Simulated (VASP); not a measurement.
# C3OH4 in VASP: a series of runs, part 2 of 2

VASP 6.6.1. Earlier steps stand in the parts before.

**6. Single point, PBE+D3(BJ)**

INCAR

```
PREC = Accurate
ENCUT = 250
EDIFF = 1E-6
ISMEAR = 0
SIGMA = 0.01
LREAL = F
LASPH = T
NELM = 60
ALGO = Normal
ISIF = 2
LWAVE = F
LCHARG = F
GGA = PE
IVDW = 12
NBANDS = 21
ISYM = 0
```

KPOINTS

```
Automatic mesh
0
Gamma
  1 1 1
```

POSCAR

```
H4C3O                                   
1.0
   14.3087968257      0.0000000000      0.0000000000
    0.0000000000     14.8087968257      0.0000000000
    0.0000000000      0.0000000000     15.3087968257
  C               O               H             
     3     1     4
Selective dynamics
Direct
     0.5388529785000031    0.4989748381999988    0.4291853742999976   F   F   F
     0.5140593585947880    0.4717701949586311    0.5094894370951126   T   T   T
     0.4526496645521434    0.5273967203114389    0.5644673736381223   T   T   T
     0.4272999744682059    0.5067773820151120    0.6382764394429420   T   T   T
     0.5843651759539898    0.4586770506293754    0.3873775788331228   T   T   T
     0.5138099508504608    0.5632667374197824    0.4028953864932365   T   T   T
     0.5380715575118437    0.4078430314688203    0.5373602754004418   T   T   T
     0.4294404845202887    0.5923452862195779    0.5337557461715690   T   T   T
```

Potentials or basis: VASP PAW PBE potentials, release 64 (C, O, H).

Launch:

```bash
> cat potpaw_PBE.64/C/POTCAR potpaw_PBE.64/O/POTCAR potpaw_PBE.64/H/POTCAR > POTCAR
> mpirun -np 4 vasp_gam > vasp.out
```

OUTCAR:

```text
PREC = Accurate
   ENCUT = 250
   EDIFF = 1E-6
   ISMEAR = 0
   LREAL = F
   LASPH = T
   NELM = 60
   ISIF = 2
   GGA = PE
   IVDW = 12
   ISYM = 0
 IVDW          = 12

 ion  position               nearest neighbor table
   1  0.539  0.499  0.429-   5 1.09   6 1.09   2 1.34
   2  0.514  0.472  0.509-   7 1.09   1 1.34   3 1.47
   3  0.453  0.527  0.564-   8 1.12   4 1.23   2 1.47
   4  0.427  0.507  0.638-   3 1.23
   5  0.584  0.459  0.387-   1 1.09
   6  0.514  0.563  0.403-   1 1.09
   7  0.538  0.408  0.537-   2 1.09
   8  0.429  0.592  0.534-   3 1.12

IMPORTANT INFORMATION: All symmetrisations will be switched off!
NOSYMM: (Re-)initialisation of all symmetry stuff for point group C_1.

----------------------------------------------------------------------------------------

                                     Primitive cell

  volume of cell :    3243.8738

  direct lattice vectors                    reciprocal lattice vectors
    14.308796826  0.000000000  0.000000000     0.069887078  0.000000000  0.000000000
     0.000000000 14.808796826  0.000000000     0.000000000  0.067527431  0.000000000
     0.000000000  0.000000000 15.308796826     0.000000000  0.000000000  0.065321920

  length of vectors
    14.308796826 14.808796826 15.308796826     0.069887078  0.067527431  0.065321920

  position of ions in fractional coordinates (direct lattice)
     0.538852979  0.498974838  0.429185374
     0.514059359  0.471770195  0.509489437
     0.452649665  0.527396720  0.564467374
     0.427299974  0.506777382  0.638276439
     0.584365176  0.458677051  0.387377579
     0.513809951  0.563266737  0.402895386
     0.538071558  0.407843031  0.537360275
     0.429440485  0.592345286  0.533755746

  ion indices of the primitive-cell ions
   primitive index   ion index
[... 78 lines left out ...]
  Fermi-wavevector in a.u.,A,eV,Ry     =   0.309881  0.585589  1.306513  0.096026
  Thomas-Fermi vector in A             =   1.187001
   LORBIT       =      0    0 simple, 1 ext, 2 COOP (PROOUT), +10 PAW based schemes
   GGA     = PE    functional components
   LHFCALC =     F    Hartree Fock is set to
   AEXX    =    0.0000 exact exchange contribution
   IVDW    =    12    specifies the selected vdW correction
   LEPSILON=     F    determine dielectric tensor
   LRPA    =     F    only Hartree local field effects (RPA)
 non-spin polarized calculation
 Gauss-broadening in eV      SIGMA  =   0.01
  energy-cutoff  :      250.00
  volume of cell :     3243.87
 maximum number of plane-waves:     14549
 NGX is ok and might be reduce to    80
   NGX = 37   NGY = 39   NGZ = 39

 number of electron      21.9999967 magnetization

 Free energy of the ion-electron system (eV)
  ---------------------------------------------------
  ext. energy  EPLUGINS =         0.00000000
  ---------------------------------------------------
  free energy    TOTEN  =       -47.16562278 eV

  energy without entropy =      -47.16562278  energy(sigma->0) =      -47.16562278

 E-fermi :  -5.8780     XC(G=0):  -0.5173

 val. band max:       -5.9479936693   @ k =   0.0000   0.0000   0.0000
 cond. band min:      -2.9846747556   @ k =   0.0000   0.0000   0.0000
 fundamental gap:      2.9633189137
 Fermi energy:        -5.8780411355

 k-point     1 :       0.0000    0.0000    0.0000
  band No.  band energies     occupation
      1     -26.5827      2.00000
      2     -20.2558      2.00000
      3     -16.2776      2.00000
      4     -14.2031      2.00000
      5     -11.7133      2.00000
      6     -11.6968      2.00000
[... 15 lines left out ...]
     22       0.9176      0.00000
     23       0.9672      0.00000
 [bands above 23 left out]

------------------------ aborting loop because EDIFF is reached ----------------------------------------

 Edisp (eV)   -0.12885

 E8    (eV) :    -0.0374

  FORCE on cell =-STRESS in cart. coord.  units (eV):
  Direction    XX          YY          ZZ          XY          YZ          ZX
  --------------------------------------------------------------------------------------
  -------------------------------------------------------------------------------------
  Total     -17.51681   -18.88562   -18.29785     0.84916     0.46528     0.41876
  in kB      -8.65170    -9.32777    -9.03746     0.41941     0.22980     0.20683
  external pressure =       -9.01 kB  Pullay stress =        0.00 kB

 VOLUME and BASIS-vectors are now :
 -----------------------------------------------------------------------------
  energy-cutoff  :      250.00
  volume of cell :     3243.87
      direct lattice vectors                 reciprocal lattice vectors
    14.308796826  0.000000000  0.000000000     0.069887078  0.000000000  0.000000000
     0.000000000 14.808796826  0.000000000     0.000000000  0.067527431  0.000000000
     0.000000000  0.000000000 15.308796826     0.000000000  0.000000000  0.065321920

 POSITION                                       TOTAL-FORCE (eV/Angst)
 -----------------------------------------------------------------------------------
      7.71034      7.38922      6.57031         0.099828      0.080862     -0.315919
      7.35557      6.98635      7.79967         0.229283     -0.394002      0.005415
      6.47687      7.81011      8.64132        -0.436777      0.075462      0.799721
      6.11415      7.50476      9.77124         0.080973      0.089029     -0.246335
      8.36156      6.79246      5.93028         0.126577     -0.099827     -0.142299
      7.35200      8.34130      6.16784        -0.074635      0.182513     -0.072136
      7.69916      6.03966      8.22634         0.061183     -0.176558      0.094877
      6.14478      8.77192      8.17116        -0.086432      0.242522     -0.123325
 -----------------------------------------------------------------------------------
    total drift:                               -0.000442      0.002694      0.001673

  FREE ENERGIE OF THE ION-ELECTRON SYSTEM (eV)
  ---------------------------------------------------
  free  energy   TOTEN  =       -47.2944724049 eV

  energy  without entropy=      -47.2944724049  energy(sigma->0) =      -47.29447240
```

OSZICAR:

```text
N       E                     dE             d eps       ncg     rms          rms(c)
DAV:   1     0.142104987275E+03    0.14210E+03   -0.43085E+03    64   0.275E+02
DAV:   2     0.143158968585E+01   -0.14067E+03   -0.13730E+03    96   0.876E+01
DAV:   3    -0.464846422161E+02   -0.47916E+02   -0.47574E+02    72   0.540E+01
[... 17 lines left out ...]
DAV:  21    -0.471655978813E+02   -0.28339E-04   -0.21624E-07    56   0.241E-03    0.552E-04
DAV:  22    -0.471656167510E+02   -0.18870E-04   -0.18399E-07    40   0.231E-03    0.224E-04
DAV:  23    -0.471656212063E+02   -0.44552E-05   -0.37584E-08    56   0.100E-03    0.195E-04
DAV:  24    -0.471656222806E+02   -0.10743E-05   -0.97682E-09    56   0.482E-04    0.580E-05
DAV:  25    -0.471656227762E+02   -0.49562E-06   -0.47290E-09    56   0.336E-04
   1 F= -.47294472E+02 E0= -.47294472E+02  d E =-.316115E-23
```

stdout:

```text
POSCAR found type information on POSCAR C O H
 POSCAR found :  3 types and       8 ions
 scaLAPACK will be used
 LDA part: xc-table for (Slater+PW92), standard interpolation
 -----------------------------------------------------------------------------
|                                                                             |
|           W    W    AA    RRRRR   N    N  II  N    N   GGGG   !!!           |
|           W    W   A  A   R    R  NN   N  II  NN   N  G    G  !!!           |
|           W    W  A    A  R    R  N N  N  II  N N  N  G       !!!           |
|           W WW W  AAAAAA  RRRRR   N  N N  II  N  N N  G  GGG   !            |
|           WW  WW  A    A  R   R   N   NN  II  N   NN  G    G                |
|           W    W  A    A  R    R  N    N  II  N    N   GGGG   !!!           |
|                                                                             |
|     The number of bands has been changed from the values supplied in        |
|     The orbitals not found in the WAVECAR file will be initialized with     |
|     random numbers, which is usually adequate. For correlated               |
|     calculations, however, you should redo the groundstate calculation.     |
|     I found NBANDS = 21. Now, NBANDS = 24.                                  |
|                                                                             |
 -----------------------------------------------------------------------------

 POSCAR, INCAR and KPOINTS ok, starting setup
 FFT: planning ... GRIDC
 FFT: planning ... GRID_SOFT
 FFT: planning ... GRID
 WAVECAR not read
 entering main loop
```

Wall time 24 s (4 MPI ranks of Intel Xeon Platinum 8488C (Sapphire Rapids), shared host); peak memory 0.36 GiB.

The run converged, but a check on its numbers failed (symmetry, net force, bounds or a known fault of this set-up), so they aren't taken as properties of the molecule.

Caveat: the cutoff lies under the usual one of these potentials, so the numbers hold a large basis-set error; the standard files for N, O and F lose accuracy on very short bonds.

**7. Summary**

```tsv
level	cutoff (eV)	gap on the mesh (eV)	largest force (eV/Å)
PBEsol	400	2.85	0.26
PBE+D3	400	2.91	0.03
PBE+D4	400	2.91	0.03
PBE+D3(BJ)	520	2.90	0.07
```

Alike in all rows: task single point; potentials or basis VASP PAW PBE potentials, release 64 (C, O, H); no spin polarisation; cell as given; k mesh 1 × 1 × 1; smearing gaussian 0.01 eV.

On the cell as given the gap runs from 2.85 eV (PBEsol) to 2.91 eV (PBE+D3).

Caveats: the standard files for N, O and F lose accuracy on very short bonds; the cutoff is under 1.25 times the usual one of these potentials, so pressure, stress and relaxed cells hold a basis-set (Pulay) error (some runs); the PAW data sets were made with another functional, which shifts forces and pressure a little (some runs).

Total energies depend on the potentials used, so only differences within one code and one set of settings carry meaning.
